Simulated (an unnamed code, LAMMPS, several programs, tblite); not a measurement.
Energy against volume for CdHgTe2 as one 4-atom ordering (R3m) on the zincblende lattice, at fixed shape and fractional coordinates, computed by several methods (PBE and r2SCAN, where shown, with plane waves in the unnamed code); the cell shown is that of r2SCAN. With free coordinates or axes held, a curve is too stiff, and on another method's shape its minimum isn't the method's own volume. Space group R3m (No. 160), trigonal; conventional cell a = 4.647 Å, c = 22.709 Å, 35.39 Å³ an atom. Around Cd lie 4 Te at 2.84 Å; around Hg lie 4 Te at 2.85 Å; around Te lie 3 Cd at 2.84 Å and 1 Hg at 2.85 Å; around Te lie 1 Cd at 2.84 Å and 3 Hg at 2.85 Å. Values at 0 K without nuclear motion; spin polarisation is off, and the phase may be a hypothetical one. Energies count from each curve's lowest point; fits are third-order Birch-Murnaghan.

```cif
data_structure
_symmetry_space_group_name_H-M 'P 1'
_symmetry_Int_Tables_number 1
_cell_length_a 8.0310
_cell_length_b 8.0310
_cell_length_c 8.0310
_cell_angle_alpha 33.631
_cell_angle_beta 33.631
_cell_angle_gamma 33.631
_cell_volume 141.54
loop_
_atom_site_label
_atom_site_type_symbol
_atom_site_fract_x
_atom_site_fract_y
_atom_site_fract_z
_atom_site_occupancy
Cd1 Cd 0.00033 0.00033 0.00033 1
Hg1 Hg 0.49999 0.49999 0.49999 1
Te1 Te 0.37454 0.37454 0.37454 1
Te2 Te 0.87514 0.87514 0.87514 1
```

r2SCAN, on the shape of its own relaxed cell:
```
V (Å³/atom)  E (meV/atom)
     33.263         17.90
     34.324          4.18
     35.386          0.00
     36.447          3.80
     37.509         14.25
```
V₀ = 35.38 Å³ an atom and B₀ = 40 GPa.

PBE, on the shape of its own relaxed cell:
```csv
V (Å³/atom),E (meV/atom)
34.352,15.97
35.448,3.73
36.544,0.00
37.641,3.37
38.737,12.68
```
V₀ = 36.54 Å³ an atom and B₀ = 35 GPa.

GFN2-xTB (tblite), on the shape of the cell shown, as a cluster of 108 atoms at the zone centre:
```
V (Å³/atom)  E (meV/atom)
     31.139        188.62
     33.263         86.71
     35.386         28.86
     37.509          3.05
     39.632          0.00
```
V₀ = 38.87 Å³ an atom and B₀ = 26 GPa. The lowest point lies at an end of the range, so the fit is barely bracketed.

light PBE (260 eV and a coarse mesh), on the shape of the cell shown:

| V (Å³/atom) | E (meV/atom) |
| --- | --- |
| 32.555 | 155.52 |
| 33.970 | 150.61 |
| 35.386 | 82.28 |
| 36.801 | 13.82 |
| 38.217 | 0.00 |
| 39.632 | 0.18 |

The points scatter about the fit by more than 0.3 meV an atom, since at so low a cutoff the number of plane waves jumps with the volume, so no fit is quoted.

CdTeZnSeHgS0.sw (LAMMPS), on the shape of its own relaxed cell:
```csv
V (Å³/atom),E (meV/atom)
31.809,17.56
32.825,4.21
33.840,0.00
34.855,3.87
35.870,14.89
```
V₀ = 33.84 Å³ an atom and B₀ = 42 GPa.

Wall-clock times, where recorded: PBE single point in the unnamed code (11 runs, 4 atoms), 1.7 to 16 s each on 2 threads; r2SCAN single point in the unnamed code (5 runs, 4 atoms), 30 to 34 s each on 2 threads. They ran on Arm Neoverse N1. The hosts were shared with other jobs. The unnamed code was a development build.
